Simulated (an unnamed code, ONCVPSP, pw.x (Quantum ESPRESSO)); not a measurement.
**From atom to crystal: ONCV potential for Os (Z = 76)**

osmium, optimised norm-conserving Vanderbilt (ONCV), made with ONCVPSP 4.0.1 (PBE, scalar-relativistic). Core [Kr] 4d10 4f14, reference 5s2 5p6 5d6 6s2. Waves: 5s+6s: rc 1.70 bohr, ncon 4, nbas 8, qcut 8 1/bohr, 2 projectors; 5p: rc 1.40 bohr, ncon 4, nbas 8, qcut 10.9 1/bohr, 2 projectors, debl 0.4 Ha; 5d: rc 1.70 bohr, ncon 3, nbas 7, qcut 6.4 1/bohr, 1 projector. Local part: polynomial inside 1.15 bohr (lpopt 5, dvloc0 3 Ha). Core correction: polynomial model core, fcfact 0.55.

In the p channel the program set the typed energies aside and used -1.868, 0.250 Ha.

Atomic tests: cutoffs needed: 38 Ha and 45 Ha (the cutoffs (Ha) at which the residual kinetic energy of the hardest occupied pseudo-wave falls to 1 and 0.1 mHa per electron); ghost test: no bound ghost flagged; GHOST(+) flagged for s at 193.9 eV; largest excitation error: -22 meV (all-electron minus pseudo) for 5s2 5p6 5d5 6s0, out of 4 test configurations.

Crystal test: bcc Os in pw.x 7.5, no spin, 15³ k-points, Fermi–Dirac smearing 0.01 Ry, cutoffs 105/420 Ry. The reference is all-electron LAPW (unnamed code) with the same functional, mesh and smearing; V0 and B0 come from Birch–Murnaghan fits to the pressures at five volumes. Errors are pseudo minus all-electron; Δ is the rms difference of the E(V) curves that follow from these fits, minima aligned, over ±6 % about the mean V0. Mesh and smearing are coarse, so the numbers serve the comparison and aren't converged zero-temperature values; the lattice is a test structure that the element need not adopt.

```json
{"V (Å³/atom)": "14.054", "P all-electron (GPa)": "20.14", "P pseudo (GPa)": "14.66"}
{"V (Å³/atom)": "14.424", "P all-electron (GPa)": "9.33", "P pseudo (GPa)": "4.40"}
{"V (Å³/atom)": "14.794", "P all-electron (GPa)": "-0.02", "P pseudo (GPa)": "-4.47"}
{"V (Å³/atom)": "15.164", "P all-electron (GPa)": "-8.10", "P pseudo (GPa)": "-12.13"}
{"V (Å³/atom)": "15.534", "P all-electron (GPa)": "-15.08", "P pseudo (GPa)": "-18.73"}
```

All-electron: a0 = 3.093 Å (V0 = 14.79 Å³/atom), B0 = 347.4 GPa.

Pseudopotential: mean pressure error (GPa): -4.51; a0 (Å): 3.079; a0 error (%): -0.44; B0 error (%): +1.0; Δ (meV/atom): 14.8.

Q: At the middle volume, how do free energy and pressure move when the wave cutoff is lowered (ecutrho kept at four times it)?

A:

```json
{"cutoff (Ry)": "47", "shift of F (meV/atom)": "+4676.8", "shift of P (GPa)": "-142.38"}
{"cutoff (Ry)": "63", "shift of F (meV/atom)": "+868.5", "shift of P (GPa)": "-47.64"}
{"cutoff (Ry)": "84", "shift of F (meV/atom)": "+41.9", "shift of P (GPa)": "-3.92"}
```

The run at the middle volume (120 k-points, 7 iterations) took about 23 s on one core of a shared host (Intel(R) Xeon(R) 6975P-C, 192 threads, 756 GiB, load 156).
